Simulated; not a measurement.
## Be₂P: from a trial structure to a relaxed crystal

Computed with DFT PBE, scalar-relativistic, plane waves, PAW.

The start puts Be₂P on the sites of a reported VNi2 cell (Immm, No. 71), with P in place of V, Be in place of Ni, at a guessed volume.

The final relaxation ran on this input, with the default PAW datasets:

```yaml
crystal:
  lattice:
    - [-1.268477795, 1.6481108073, 3.5997030577]
    - [1.268477795, -1.6481108073, 3.5997030577]
    - [1.268477795, 1.6481108073, -3.5997030577]
  atoms:
    - { symbol: Be, position: [0.3279759945, 0.3279759945, 0.0] }
    - { symbol: Be, position: [0.6720240055, 0.6720240055, 0.0] }
    - { symbol: P, position: [0.0, 0.0, 0.0] }
basis:
  ecutwfc: 420
kpoints:
  mp_grid: { grid: [22, 22, 22] }
hamiltonian:
  xc: pbe
scf:
  occupations: { method: gaussian, width: 0.1 }
output:
  forces: true
  stress: true
  eigenvalues: true
relax:
  adjacent_minimum: "off"
  f_tol: 0.01
  max_steps: 80
  cell: { stress_tol: 0.05 }
```

Launched as:

```bash
dft run input.yaml --threads 1 --pin off --max-ram 2560MiB --backend cpu --events-out ev --progress --plain --runs-dir out
```

The run took 7 min on 1 thread of Arm Neoverse V2, on a shared host, peak memory 0.79 GiB.

The program printed at the end:

```
SCF converged after 4 iterations
Free energy (F): -940.357356 eV
Harris-Foulkes:  -940.357356 eV  (|F-HF|=6.14e-12)
Internal energy: -940.350593 eV  (E = F + TS)
E sigma→0 (E₀):  -940.353975 eV
Entropy (-TS):   -0.006763 eV (-2.254 meV/atom)
Fermi energy:    9.505029 eV
--- Per-component energies (eV) ---
  E_band       = 29.675641
  E_kinetic    = 112.070279
  E_local      = -31.423686  (includes V_loc(G=0)·N_el)
  E_nonlocal   = 42.311782
  E_hartree    = 9.906275
  E_xc         = -101.331933
  E_vxc        = -102.895639  (∫ρ·V_xc dr)
  E_paw        = -688.254695  (= ΣΔE_a)
  E_vpaw       = -10.199646  (= ΣTr[D̂ρ^β])
  E_aug_tail   = 0.000002  (compensation charges beyond the density's cutoff)
  E_ewald      = -283.628618
  E_smearing   = -0.006763  (= −TS)
  E_closure    = 0.000000  (closes the sum)
  Σ components = -940.357356   (vs F -940.357356, Δ=0.00e0)
--- Forces (eV/Å), atoms counted from 1 ---
  atom   1  Be     0.00000000     0.00000000    -0.00043245
  atom   2  Be     0.00000000     0.00000000     0.00043245
  atom   3  P      0.00000000     0.00000000     0.00000000
  max |Σ_I F_I| component: 5.42e-20 eV/Å
--- Stress (GPa, compression-positive) ---
        0.000542       0.000000       0.000000
        0.000000       0.008335       0.000000
        0.000000       0.000000      -0.015572
  P = ⅓ Tr σ = -0.0022 GPa (-0.022 kbar)
--- Relaxed structure (14 steps of the walk, 13 accepted, 2 SCFs on fresh bases) ---
  F+E_penalty+E_count = -940.35735625 eV   max|allowed force component| = 4.324e-4 eV/Å   (the final SCF, on the basis selected at the relaxed cell)
  cell:  # Å, volume = 31.6066 Å³
    - [-1.586338, 1.586279, 3.140094]
    - [1.586338, -1.586279, 3.140094]
    - [1.586338, 1.586279, -3.140094]
  atoms:
    - { symbol: Be, position: [0.337143, 0.337143, 0.0] }
    - { symbol: Be, position: [0.662857, 0.662857, 0.0] }
    - { symbol: P, position: [0.000000, 0.000000, 0.0] }
```

Total energies depend on the potentials used, so only differences within one code and one set of settings carry meaning.

The result has space group I4/mmm (No. 139). Be has 1 Be at 2.05 Å, 1 P at 2.12 Å, 4 P at 2.47 Å and 4 Be at 2.50 Å; P is coordinated by 2 Be at 2.12 Å and 8 Be at 2.47 Å.

Against the elements it lies at 0.28 eV/atom. The zero of energy is the elements' standard structures at the same level; no fitted shifts are applied.

The k mesh leaves about 4 meV/atom of noise in metals.

Symmetry constrained the relaxation, so the result can be a saddle point.